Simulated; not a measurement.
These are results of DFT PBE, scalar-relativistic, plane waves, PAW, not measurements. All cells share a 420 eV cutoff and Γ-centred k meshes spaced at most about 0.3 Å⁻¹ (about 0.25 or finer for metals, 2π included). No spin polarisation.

These are static total energies at zero pressure.

Question: Order these relaxed structures of InBiTe₃ by energy, lowest first, with the energy over the lowest of them.
A.

```cif
data_structure
_symmetry_space_group_name_H-M 'P4mm'
_symmetry_Int_Tables_number 99
_cell_length_a 4.7596
_cell_length_b 4.7596
_cell_length_c 8.7203
_cell_angle_alpha 90.000
_cell_angle_beta 90.000
_cell_angle_gamma 90.000
_cell_volume 197.55
loop_
_atom_site_label
_atom_site_type_symbol
_atom_site_symmetry_multiplicity
_atom_site_Wyckoff_symbol
_atom_site_fract_x
_atom_site_fract_y
_atom_site_fract_z
_atom_site_occupancy
In1 In 1 a 0.00000 0.00000 0.14173 1
Bi1 Bi 1 b 0.50000 0.50000 0.71223 1
Te1 Te 1 b 0.50000 0.50000 0.04618 1
Te2 Te 2 c 0.00000 0.50000 0.47088 1
```

B.

```cif
data_structure
_symmetry_space_group_name_H-M 'Immm'
_symmetry_Int_Tables_number 71
_cell_length_a 6.0732
_cell_length_b 6.1402
_cell_length_c 11.5433
_cell_angle_alpha 90.000
_cell_angle_beta 90.000
_cell_angle_gamma 90.000
_cell_volume 430.46
loop_
_atom_site_label
_atom_site_type_symbol
_atom_site_symmetry_multiplicity
_atom_site_Wyckoff_symbol
_atom_site_fract_x
_atom_site_fract_y
_atom_site_fract_z
_atom_site_occupancy
In1 In 2 d 0.00000 0.50000 0.00000 1
Bi1 Bi 2 c 0.50000 0.50000 0.00000 1
Te1 Te 4 j 0.00000 0.50000 0.75885 1
Te2 Te 2 b 0.50000 0.00000 0.00000 1
```

C.

```cif
data_structure
_symmetry_space_group_name_H-M 'P4mm'
_symmetry_Int_Tables_number 99
_cell_length_a 5.3599
_cell_length_b 5.3599
_cell_length_c 6.9210
_cell_angle_alpha 90.000
_cell_angle_beta 90.000
_cell_angle_gamma 90.000
_cell_volume 198.83
loop_
_atom_site_label
_atom_site_type_symbol
_atom_site_symmetry_multiplicity
_atom_site_Wyckoff_symbol
_atom_site_fract_x
_atom_site_fract_y
_atom_site_fract_z
_atom_site_occupancy
In1 In 1 b 0.50000 0.50000 0.41429 1
Bi1 Bi 1 a 0.00000 0.00000 0.83668 1
Te1 Te 2 c 0.50000 0.00000 0.60930 1
Te2 Te 1 b 0.50000 0.50000 0.01890 1
```

D.

```cif
data_structure
_symmetry_space_group_name_H-M 'Pm-3m'
_symmetry_Int_Tables_number 221
_cell_length_a 5.6371
_cell_length_b 5.6371
_cell_length_c 5.6371
_cell_angle_alpha 90.000
_cell_angle_beta 90.000
_cell_angle_gamma 90.000
_cell_volume 179.13
loop_
_atom_site_label
_atom_site_type_symbol
_atom_site_symmetry_multiplicity
_atom_site_Wyckoff_symbol
_atom_site_fract_x
_atom_site_fract_y
_atom_site_fract_z
_atom_site_occupancy
In1 In 1 a 0.00000 0.00000 0.00000 1
Bi1 Bi 1 b 0.50000 0.50000 0.50000 1
Te1 Te 3 d 0.50000 0.00000 0.00000 1
```

Answer: C (0 meV/atom), A (111 meV/atom), B (376 meV/atom), D (447 meV/atom). Forms: C P4mm; A P4mm; B Immm; D cubic perovskite type, Pm-3m. Counting Te atoms around Bi and In (those within 1.25 times the shortest such distance or 1.15 times the sum of covalent radii, 1.27 where that leaves under three; a plus sign parts nearer from farther groups; the shortest distance is added where it exceeds 1.18 times the sum of covalent radii): C has In 1+4, Bi 4; A has In 8 from 3.5 Å, Bi 1+4; B has In 2, Bi 2; D has In 6, Bi 12 from 4.0 Å. B holds Te–Te units of three or more atoms (shortest 2.99 Å) (bonds between like non-metal atoms; other contacts aren't counted). All come from invented guesses.

No dispersion correction is applied, so the spacing and binding between layers, chains or molecules are poorly described (P4mm at 39.8 Å³/atom), and this can change margins and order among such cells. These runs have no spin–orbit coupling, which can matter for Bi and Te. Cells relaxed within their symmetry can be saddle points. Some structure types and database cells were kept out of the candidates from the start, so a known form may be missing.
